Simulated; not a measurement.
# ZrP (NiAs type): a single-point run

The task is a single-point run on ZrP (NiAs type). The structure is shown as the input types it.

Program: an electronic-structure code. Level of theory: DFT PBE, scalar-relativistic, plane waves, PAW. These are calculated values, not measurements.

1 further run of the same task is left out (it didn't finish). Runs told in other sessions of the task aren't counted.

### Step 1. Starting point

Symmetry: P6_3/mmc, No. 194, hexagonal system. Conventional cell: a = 3.692 Å, b = 3.692 Å, c = 6.488 Å, α = 90.00°, β = 90.00°, γ = 120.00°. Around Zr (site symmetry -3m) lie 6 P at 2.68 Å. Around P (site symmetry -6m2) lie 6 Zr at 2.68 Å.

Coordinates:

```xyz
4
Lattice="3.6915 0.0000 0.0000 -1.8458 3.1969 0.0000 0.0000 0.0000 6.4885" Properties=species:S:1:pos:R:3 pbc="T T T"
Zr    0.0000    0.0000    0.0000
Zr    0.0000    0.0000    3.2442
P     0.0000    2.1313    1.6221
P     1.8458    1.0656    4.8664
```

### Step 2. Input and run

File input.yaml:

```yaml
crystal:
  lattice:
    - [3.691517027755, 0.0, 0.0]
    - [-1.845758513878, 3.196947524539, 0.0]
    - [0.0, 0.0, 6.488479936]
  atoms:
    - { symbol: Zr, position: [0.0, 0.0, 0.0] }
    - { symbol: Zr, position: [0.0, 0.0, 0.5] }
    - { symbol: P, position: [0.3333333333333, 0.6666666666667, 0.25] }
    - { symbol: P, position: [0.6666666666667, 0.3333333333333, 0.75] }
basis:
  ecutwfc: 420
  ecutrho_ratio: 4
kpoints:
  mp_grid: { grid: [10, 10, 6] }
hamiltonian:
  xc: pbe
scf:
  occupations: { method: gaussian, width: 0.05 }
  convergence: { dr2_threshold: 1.0e-20 }
  max_iter: 80
output:
  forces: true
  stress: true
```

The run is started by

```
> dft run input.yaml --threads 2 --pin off --max-ram 2662MiB --backend cpu --events-out ev --progress --plain --runs-dir out
```

Q: Will this input give a usable result? If not, why, and what should change?

The run converged and reported no error. That alone doesn't make the input a sound one.

The suspect setting: scf.convergence.dr2_threshold is 1.0e-20. The risk: threshold needlessly tight. Once met, so tight a threshold does no harm; it costs cycles.

The test: delete scf.convergence.dr2_threshold (the default then holds).

Of two timed runs behind this (inputs of 4 atoms), the shorter took 5.9 s of wall time and the longer 31 s, on 2 threads of Arm Neoverse V1. Of these: PBE single point, 31 s. The hosts were shared with other jobs. The program was a development build.
